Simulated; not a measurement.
Computed with DFT PBE, scalar-relativistic, plane waves, PAW. All cells share a 420 eV cutoff and Γ-centred k meshes spaced at most about 0.3 Å⁻¹ (about 0.25 or finer for metals, 2π included). No spin polarisation.

Temperature and zero-point effects are left out.

Compare these two cells of Ti3Si2Br, each relaxed at this level.

A.

```
CELL_PARAMETERS angstrom
5.85178 0.00000 0.00000
-2.92589 5.06779 0.00000
0.00000 0.00000 3.84194
ATOMIC_POSITIONS crystal
Ti 0.50000 0.00000 0.00000
Ti 0.00000 0.50000 0.00000
Ti 0.50000 0.50000 0.00000
Si 0.33333 0.66667 0.50000
Si 0.66667 0.33333 0.50000
Br 0.00000 0.00000 0.00000
```

B.

```
CELL_PARAMETERS angstrom
3.74021 0.00000 0.00000
-1.87011 3.23912 0.00000
0.00000 0.00000 9.16452
ATOMIC_POSITIONS crystal
Ti 0.00000 0.00000 0.50000
Ti 0.66667 0.33333 0.22652
Ti 0.33333 0.66667 0.77348
Si 0.66667 0.33333 0.64632
Si 0.33333 0.66667 0.35368
Br 0.00000 0.00000 0.00000
```

Problem. Which would you expect to be lower, and how large is the difference?

Solution. B is lower, by 75 meV/atom. A has space group P6/mmm (No. 191), 19.0 Å³/atom and no gap on its mesh; B has space group P-3m1 (No. 164), 18.5 Å³/atom and no gap. Counting Si or Ti atoms around Br (for each partner element, those within 1.25 times its shortest distance or 1.15 times the sum of covalent radii, where it is the nearest in units of that sum or under 1.3), A and B both have Br 6. Both come from invented guesses. The lowest form computed isn't among them: it has space group P2_1/m (No. 11), 20.4 Å³/atom and lies 130 meV/atom below the best shown.

A magnetic state wasn't ruled out in cells without spin, among them P6/mmm, P-3m1. Cells relaxed within their symmetry can be saddle points. Some candidate types were left out of the draw beforehand, so a known form may be missing.
